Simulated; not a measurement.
A series in volume ratio on LaSb

Plane-wave density functional theory, PAW datasets, Gaussian smearing 0.05 eV: equation of state, the given cell scaled in volume with shape and atoms relaxed at each volume. The results are calculated, by an electronic-structure code.

The cell before it is scaled or strained (space group Fm-3m, No. 225):
```
LaSb
1.0
      0.0000     3.2804     3.2804
      3.2804     0.0000     3.2804
      3.2804     3.2804     0.0000
La Sb
1 1
Direct
  0.50000 0.50000 0.50000
  0.00000 0.00000 0.00000
```

Settings of every row: paw set soft_2; functional r2SCAN; spin treatment none; moment partition spheres; spin axis none; wave cutoff 500 eV; k mesh 10x10x10; symmetry use detected.

Atom hubbard u: 0 on all atoms.

```
row  volume ratio  V (Å³/atom)  pressure (GPa)  energy above given cell (meV per atom)
  1          0.96        33.89           2.519                                   11.12
  2          0.98       34.596           1.236                                    2.85
  3             1       35.302               ?                                       ?
  4          1.02       36.008           -0.99                                    2.07
  5          1.04       36.714          -1.943                                    8.59
  6          1.07       37.773            -3.2                                   25.69
```

Question: what pressure should row 3 give?

Worked fit of pressure. Take u = (V_r/V)^(2/3) − 1 with V_r = 36.008 Å³ an atom, which is twice the finite (Eulerian) strain; such expansions in the strain, on which the Birch-Murnaghan equation of state is built, carry the rest volume and the bulk modulus. The shown rows have u = 0.04124, 0.02703, 0, -0.01286, -0.0314. Least squares give pressure = −0.9888 + 76.77 × u + 201.69 × u² GPa; a straight line predicts inner rows, each left out in turn, worse (root mean square 0.12 against 0.0026 GPa). The rows lie off it by -0.001, 0.002, -0.001, 0.000, 0.001. The pressure vanishes at u = 0.0125, or V = 35.34 Å³ an atom, and there the bulk modulus with shape and atoms relaxed is B = −V dP/dV = (2/3)(1 + u) dP/du = 55.2 GPa. The withheld row has u = 0.01329, so the fit gives −0.9888 + 76.77 × (0.01329) + 201.69 × (0.01329)² = 0.067 GPa.

The calculation gave 0.068 GPa. The fit lies 0.001 GPa (1.5 % of the value, 0.017 % of the column's range) below it, one unit of the last digit.

The other values of row 3: energy above given cell 0 meV per atom.

Run times: 6 of the runs behind this (r2SCAN single point; inputs of 2 atoms) took 2.9 to 15 s of wall time each (median 4 s), on 2 threads of Intel Xeon Platinum 8488C (Sapphire Rapids). Launch command: `dft run input.yaml --threads 2 --pin off --max-ram 3072MiB --backend cpu --events-out ev --progress --plain --runs-dir out`. The hosts were shared with other jobs. The program was a development build.
